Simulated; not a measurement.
**Two states of CuO**

```
Cu O
1.0
     4.22911    2.11455    2.11455
     2.11455    4.22911    2.11455
     2.11455    2.11455    4.22911
Cu O
2 2
Cartesian
  0.0000 0.0000 0.0000
  4.2291 4.2291 4.2291
  2.1146 2.1146 2.1146
  6.3437 6.3437 6.3437
```

Method: r2SCAN, with U_eff = 4.14 eV on Cu d (all-electron-ortho-atomic projectors); PAW, plane waves to 500 eV, 7×7×7 Γ-centred mesh, gaussian occupations (width 0.0104 eV), atoms fixed.

State A: Cu1 up, Cu2 up (collinear spin). State B: Cu1 up, Cu2 down (collinear spin).

Problem. Which state is lower, and how do they differ?

Solution. State A is lower by 6.0 meV an atom at zero smearing.

| state | free energy (meV/atom) | largest moment in a small sphere (μB) | net moment (μB/cell) | gap on mesh (eV) | pressure (GPa) | largest force (eV/Å) |
| --- | --- | --- | --- | --- | --- | --- |
| A | 0.0 | 0.72 | 2.00 | 0.13 | -1.3 | 1.53 |
| B | 6.0 | 0.69 | 0.00 | 0.54 | -1.4 | 1.66 |

Origin: a known structure type with other elements, at an estimated volume, so it need not be a known compound. Caveats: the state breaks the symmetry of the cell; atoms or cell far from equilibrium; an odd or shifted mesh can miss the band edges, so this level's true gap may be smaller.

Timing: of two timed runs behind this (inputs of 4 atoms), the shorter needed 4.2 min of wall time and the longer 5.2 min, on one thread (processor not recorded). The program was a development build.
